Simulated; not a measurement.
This guess for Y₂BN₃ is about to be relaxed.

```cif
data_structure
_symmetry_space_group_name_H-M 'R-3m:H'
_symmetry_Int_Tables_number 166
_cell_length_a 3.7192
_cell_length_b 3.7192
_cell_length_c 20.7869
_cell_angle_alpha 90.000
_cell_angle_beta 90.000
_cell_angle_gamma 120.000
_cell_volume 249.01
loop_
_atom_site_label
_atom_site_type_symbol
_atom_site_symmetry_multiplicity
_atom_site_Wyckoff_symbol
_atom_site_fract_x
_atom_site_fract_y
_atom_site_fract_z
_atom_site_occupancy
Y1 Y 6 c 0.00000 0.00000 0.74597 1
B1 B 3 b 0.66667 0.33333 0.83333 1
N1 N 3 a 0.00000 0.00000 0.00000 1
N2 N 6 c 0.66667 0.33333 0.69980 1
```

Computed with an electronic-structure code, DFT PBE, scalar-relativistic, plane waves, PAW. Cutoff 420 eV, Gaussian smearing, Γ-centred meshes. Cell and atoms relax first on a coarse mesh, the cell is then made exact in the group found at 0.06 to 0.08 Å, and last on a converged mesh; the steps can't lower the symmetry of their start. No spin polarisation.

A guess keeps its type if space group and coordination stay and the shape of the cell changes little (axis ratios within about 15 %, angles within 6°); the volume may change.

Problem. Does it keep its structure type, or change into something else?

Solution. It doesn't keep its type. The symmetry stays R-3m (No. 166). The volume per atom grows by 3.6 %, from 13.8 to 14.3 Å³. The shortest distance goes from 2.26 Å (N–N) to 1.34 Å (B–N). The ratio c/a of the conventional cell changes by a factor of 1.19. Counting neighbours within 15 % of an atom's shortest distance, the start has B 8, N 6/10, Y 4 and the end B 2, N 1/6, Y 6. In detail, at the end Y has 6 N at 2.36–2.49 Å; B has 2 N at 1.34 Å; around N on a site of symmetry -3m lie 6 Y at 2.49 Å; 1 more site not described.

```cif
data_structure
_symmetry_space_group_name_H-M 'R-3m:H'
_symmetry_Int_Tables_number 166
_cell_length_a 3.5558
_cell_length_b 3.5558
_cell_length_c 23.5603
_cell_angle_alpha 90.000
_cell_angle_beta 90.000
_cell_angle_gamma 120.000
_cell_volume 257.98
loop_
_atom_site_label
_atom_site_type_symbol
_atom_site_symmetry_multiplicity
_atom_site_Wyckoff_symbol
_atom_site_fract_x
_atom_site_fract_y
_atom_site_fract_z
_atom_site_occupancy
Y1 Y 6 c 0.00000 0.00000 0.72678 1
B1 B 3 b 0.66667 0.33333 0.83333 1
N1 N 3 a 0.00000 0.00000 0.00000 1
N2 N 6 c 0.66667 0.33333 0.77644 1
```

Formation energies are uncorrected and refer to the elements' standard structures at the same level (N₂ as a molecule).

Problem. At what energy does it end?

Solution. −1.460 eV/atom. It lies below the elements, which doesn't yet make it stable against other compounds or structures.

The last run used a 12×12×12 mesh for its 6-atom cell and Gaussian smearing of 0.02 eV. A later test with randomly moved atoms came back to the same energy, though modes that don't fit the test's cell weren't probed.

In counts of neighbours, a slash parts the counts of unlike sites.

Cost: 3 of the runs behind this (inputs of 6 atoms; 1 unconverged or failed) lasted 51 to 88 s of wall time each, on one thread of Arm Neoverse N1. Launch command: `dft run input.yaml --threads 1 --pin off --max-ram 2560MiB --backend cpu --events-out ev --progress --plain --runs-dir out`. The hosts were shared with other jobs. The program was a development build.
